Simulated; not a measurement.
# Calculated with an electronic-structure code: ThMg2, relaxation

The input file (plane waves):

```yaml
crystal:
  lattice:
    - [-0.00928094, 4.34059309, 4.31890198]
    - [4.452313, -0.06840478, 4.37802582]
    - [4.4303231, 4.37772601, -0.04641386]
  atoms:
    - { symbol: Th, position: [0.027031, 0.025011, 0.014909] }
    - { symbol: Th, position: [0.160483, 0.266745, 0.267499] }
    - { symbol: Mg, position: [0.643247, 0.662132, 0.625623] }
    - { symbol: Mg, position: [0.137065, 0.652481, 0.609687] }
    - { symbol: Mg, position: [0.609448, 0.607687, 0.09519] }
    - { symbol: Mg, position: [0.653413, 0.115153, 0.657223] }
kpoints:
  mp_grid: { grid: [4, 4, 4], shift: [0.0, 0.0, 0.5] }
magnetization:
  spin_polarized: false
scf:
  occupations: { method: fermi_dirac }
  lower_state_search: "off"
hamiltonian:
  pseudopotentials: { kind: paw }
  xc: r2scan
basis:
  ecutwfc: 500
  fft_grid_basis: typed
relax:
  max_steps: 80
  cell: { p_target: 0.0 }
  f_tol: 0.03
output:
  forces: true
  stress: true
  eigenvalues: true
  populations: true
  elf: true
  write_potential: true
  volumetric_format: npy
  dos:
    e_range: [-12, 8]
    de: 0.05
    projected: { site_lists: { Mg: [Mg], Th: [Th] } }
  write_density: true
  bader: false
checkpoint:
  read: saved_state
```

The command:

```bash
dft run input.yaml --threads 2 --pin off --max-ram 3584MiB --backend cpu --events-out ev --progress --plain --runs-dir out
```

Origin of the cell: a known structure type with other elements, at an estimated volume, so it need not be a known compound.

The smearing width isn't typed, so it takes its default of 0.1 eV.

The saved state is a converged single point of the same cell.

Steps («new basis» is an SCF on plane waves selected anew at the same cell):

```tsv
step	ΔF (meV/atom)	max force component (eV/Å)	P (GPa)	volume (Å³)	SCF iterations	step was
1	0.0	1.438	-1.63	170.75	5	accepted
2	-113.4	0.606	-1.56	164.84	8	accepted
3	-160.9	0.220	0.44	156.02	8	accepted
4	-169.4	0.029	-0.18	157.32	7	accepted
5	-170.1	0.005	-0.02	156.77	6	accepted
6	-170.1	0.003	0.00	156.72	6	accepted
7	-169.6	0.003	0.00	156.72	6	new basis
```

Step 1, with forces in eV/Å:

```xyz
6
Lattice="-0.009 4.341 4.319 4.452 -0.068 4.378 4.430 4.378 -0.046" Properties=species:S:1:pos:R:3:forces:R:3 pbc="T T T" step=1
Th    0.177    0.181    0.226   -0.111   -0.420   -0.238
Th    2.371    1.849    1.849   -0.642    0.635    1.438
Mg    5.714    5.486    5.648   -0.779   -0.980   -0.513
Mg    5.605    3.219    3.420   -0.168    0.462   -0.163
Mg    3.122    3.021    5.288    1.045    0.960   -0.164
Mg    3.418    5.705    3.296    0.655   -0.656   -0.360
```

Step 2, with forces in eV/Å:

```xyz
6
Lattice="-0.068 4.311 4.310 4.349 -0.080 4.320 4.324 4.296 -0.055" Properties=species:S:1:pos:R:3:forces:R:3 pbc="T T T" step=2
Th    0.162    0.130    0.190   -0.137   -0.121   -0.114
Th    2.225    1.907    1.984   -0.245    0.355    0.470
Mg    5.487    5.335    5.537   -0.383   -0.443   -0.308
Mg    5.465    3.181    3.338    0.019    0.134   -0.217
Mg    3.112    3.071    5.255    0.606    0.515    0.150
Mg    3.342    5.559    3.247    0.140   -0.440    0.018
```

Step 3, with forces in eV/Å:

```xyz
6
Lattice="-0.134 4.257 4.252 4.227 -0.102 4.216 4.195 4.190 -0.070" Properties=species:S:1:pos:R:3:forces:R:3 pbc="T T T" step=3
Th    0.118    0.106    0.153   -0.017   -0.094   -0.094
Th    2.082    1.975    2.040    0.090    0.133    0.050
Mg    5.240    5.165    5.328    0.091    0.110    0.044
Mg    5.322    3.095    3.167    0.023   -0.069   -0.056
Mg    3.113    3.106    5.247    0.033   -0.016    0.213
Mg    3.194    5.320    3.212   -0.220   -0.063   -0.157
```

Step 4, with forces in eV/Å:

```xyz
6
Lattice="-0.047 4.274 4.274 4.278 -0.045 4.271 4.253 4.246 -0.020" Properties=species:S:1:pos:R:3:forces:R:3 pbc="T T T" step=4
Th    0.085    0.021    0.072    0.005   -0.009   -0.029
Th    2.180    2.098    2.148   -0.017    0.002    0.013
Mg    5.373    5.296    5.370   -0.001    0.000   -0.001
Mg    5.397    3.159    3.233    0.002    0.001    0.002
Mg    3.246    3.173    5.379    0.006    0.004    0.005
Mg    3.234    5.319    3.233    0.005    0.002    0.009
```

Step 7, with forces in eV/Å:

```xyz
6
Lattice="0.000 4.285 4.285 4.285 0.000 4.285 4.274 4.273 0.011" Properties=species:S:1:pos:R:3:forces:R:3 pbc="T T T" step=7
Th    0.075    0.006    0.038    0.001   -0.001   -0.001
Th    2.206    2.135    2.193   -0.003    0.000   -0.001
Mg    5.420    5.349    5.406    0.000    0.000    0.000
Mg    5.420    3.207    3.263    0.001    0.000    0.000
Mg    3.283    3.212    5.400    0.000    0.000    0.001
Mg    3.277    5.349    3.263    0.000    0.000    0.000
```

* Free energy lowered by: 169.6 meV/atom
* Volume change: -8.22 %
* Final pressure: 0.00 GPa
* Relaxation steps listed: 7
* Formation energy (elements under the same functional, gases as molecules, uncorrected): -0.004 eV/atom

Caveats: no spin-orbit coupling, though heavy elements are present; the k mesh is coarse if the cell is a metal.

Time: 4.1 min on 2 threads of Arm Neoverse V1, with other jobs on the host, peak memory 1 GiB, from a saved density.
